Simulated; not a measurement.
Theory: DFT PBE, scalar-relativistic, plane waves, PAW. Plane waves to 420 eV, an 8×8×4 mesh through Γ for the 7-atom cell and 0.02 eV Gaussian smearing; no spin polarisation.

Formation energies are uncorrected and refer to the elements' standard structures at the same level.

**Question.** Give a relaxed trial structure of a monoclinic semiconductor with formula Sb₂Se₅, with a gap near 1.5 eV, a formation energy near −0.14 eV/atom and about 38 Å³ per atom, in a cell of 7 atoms.

**Answer.** Sb₂Se₅, space group C2/m (No. 12). Around Sb lie 3 Se at 2.63–2.64 Å; Se on a site of symmetry m has 1 Sb at 2.64 Å and 2 Se at 2.69 Å; Se on a site of symmetry 2/m has 4 Se at 2.69 Å; Se on a second site of symmetry m has 2 Sb at 2.63 Å.

```xyz
7
Lattice="6.9375 -1.8973 0.0000 6.9375 1.8973 0.0000 -6.6003 0.0000 10.1304" Properties=species:S:1:pos:R:3 pbc="T T T"
Sb   -2.8688    0.0000    8.0706
Sb   10.1436    0.0000    2.0598
Se   -1.5384    0.0000    5.7901
Se    8.8132    0.0000    4.3403
Se    3.6374    0.0000    5.0652
Se    1.8104    0.0000    0.8918
Se    5.4644    0.0000    9.2386
```

The volume per atom is 38.1 Å³. The density is 4.0 g/cm³ and the energy over the elements is −0.138 eV/atom. The gap on the 8×8×4 mesh of the 7-atom cell is 1.46 eV.

The structure comes from a generated guess, relaxed at this level; another structure or a mixture of phases may lie lower. Other answers may fit too; this one was computed.

No dispersion correction is applied, so the spacing and binding between layers, chains or molecules are poorly described. Spin–orbit coupling, which can matter for Sb, is left out. Kohn–Sham gaps at this level usually fall short of measured ones. The missing spin–orbit coupling can work the other way here. The reference form of Se is held partly by dispersion forces, which this level lacks. A later test with randomly moved atoms came back to the same energy, though modes that don't fit the test's cell weren't probed.

Of two of the runs behind this (PBE cell relaxation; inputs of 7 atoms), the shorter needed 74 s of wall time and the longer 11 min, on one thread of Intel Xeon 6975P-C (Granite Rapids). Launch command: `dft run input.yaml --threads 1 --pin off --max-ram 2560MiB --backend cpu --events-out ev --progress --plain --runs-dir out`. The hosts were shared with other jobs. The program was a development build.
